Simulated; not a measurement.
Structure relaxation of BiPt3

These are results of an electronic-structure code, DFT PBE, scalar-relativistic, plane waves, PAW, not measurements. Cutoff 420 eV, Γ-centred k mesh, Gaussian smearing, no spin polarisation in the final step.

The start puts BiPt3 on the Li3N structure type (P6/mmm, No. 191), with Bi in place of N, Pt in place of Li, at a guessed volume.

```xyz
4
Lattice="4.3433 0.0000 0.0000 -2.1716 3.7614 0.0000 0.0000 0.0000 4.5839" Properties=species:S:1:pos:R:3 pbc="T T T"
Bi    0.0000    0.0000    0.0000
Pt    0.0000    0.0000    2.2919
Pt    0.0000    2.5076    0.0000
Pt    2.1716    1.2538    0.0000
```

Cell and atoms relax at zero pressure; the relaxation can't lower the symmetry of the start. After a coarse first stage the cell is made exact in the group found at 0.06 Å.

The zero of energy is the elements' standard structures at the same level; no fitted shifts are applied.

Question: What does it relax into?

Answer: It keeps P6/mmm (No. 191). The result has the Li3N structure. Conventional cell: a = 4.809 Å, c = 5.225 Å. Bi has 2 Pt at 2.61 Å and 6 Pt at 2.78 Å; around Pt on Wyckoff site b (1 atom of the primitive cell) lie 2 Bi at 2.61 Å; around Pt on Wyckoff site c (2 atoms of the primitive cell) lie 3 Bi at 2.78 Å and 3 Pt at 2.78 Å.

```
Bi Pt
1.0
     4.80895    0.00000    0.00000
    -2.40448    4.16467    0.00000
     0.00000    0.00000    5.22459
Bi Pt
1 3
Direct
  0.00000 0.00000 0.00000
  0.00000 0.00000 0.50000
  0.33333 0.66667 0.00000
  0.66667 0.33333 0.00000
```

Question: What are its volume, energy, density and gap?

Answer: The volume per atom is 26.16 Å³. The density is 12.60 g/cm³. The energy over the elements is 0.97 eV/atom and the gap on the 12×12×10 mesh is 0 eV (a metal).

The final run used a 12×12×10 mesh on its 4-atom cell and 0.10 eV smearing. The k mesh leaves about 4 meV/atom of noise in metals. Spin–orbit coupling is left out. A structure relaxed within its symmetry needn't be a true minimum.

Cost: 3 runs of about 4.3 core-minutes in all, on Intel Xeon Processor @ 2.50GHz (Skylake/Cascade Lake) (shared hosts).